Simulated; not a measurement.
# ZnCdS2: stable or not

The cell was found from a structure generator's guess, not taken from experiment.

The calculation used an electronic-structure code, DFT PBE, scalar-relativistic, plane waves, PAW. The final run on the 4-atom cell used 420 eV, a Γ-centred 8×8×6 mesh, 0.02 eV smearing and no spin polarisation.

```cif
data_structure
_symmetry_space_group_name_H-M 'P-4m2'
_symmetry_Int_Tables_number 115
_cell_length_a 3.9964
_cell_length_b 3.9964
_cell_length_c 5.7438
_cell_angle_alpha 90.000
_cell_angle_beta 90.000
_cell_angle_gamma 90.000
_cell_volume 91.73
loop_
_atom_site_label
_atom_site_type_symbol
_atom_site_symmetry_multiplicity
_atom_site_Wyckoff_symbol
_atom_site_fract_x
_atom_site_fract_y
_atom_site_fract_z
_atom_site_occupancy
Zn1 Zn 1 a 0.00000 0.00000 0.00000 1
Cd1 Cd 1 c 0.50000 0.50000 0.50000 1
S1 S 2 g 0.00000 0.50000 0.22488 1
```

The zero of energy is the elements' standard structures at the same level; no fitted shifts are applied.

**Question.** These tests were run: energy against the elements; random kick, then relaxation without symmetry; phonons on a 2×2×1 q mesh. What do they show?

**Answer.**

| test | result |
| --- | --- |
| energy against the elements | −0.724 eV/atom |
| random kick, then relaxation without symmetry | returns |
| phonons on a 2×2×1 q mesh | no imaginary mode on the mesh, but the interpolation dips to 17i cm⁻¹ between its points |

It fails none of these tests outright. Whether a mixture of other phases lies lower isn't tested here. Undecided within the accuracy: phonons on a 2×2×1 q mesh.

The reference form of S is held partly by dispersion forces, which this level lacks. The kick test ran on a coarse mesh. The run for the phonons used an 8×8×6 k mesh.

Wall time of the runs, where recorded: PBE single point (4 atoms), 2.7 s; PBE cell relaxation (2 runs, 4 atoms), 17 to 34 s each; PBE phonon run, 11 min. They ran on one thread of Intel Xeon Platinum 8488C (Sapphire Rapids). Launch command: `dft run input.yaml --threads 1 --pin off --max-ram 2560MiB --backend cpu --events-out ev --progress --plain --runs-dir out`. Each time covers all that its run computed. The hosts were shared with other jobs. The program was a development build.
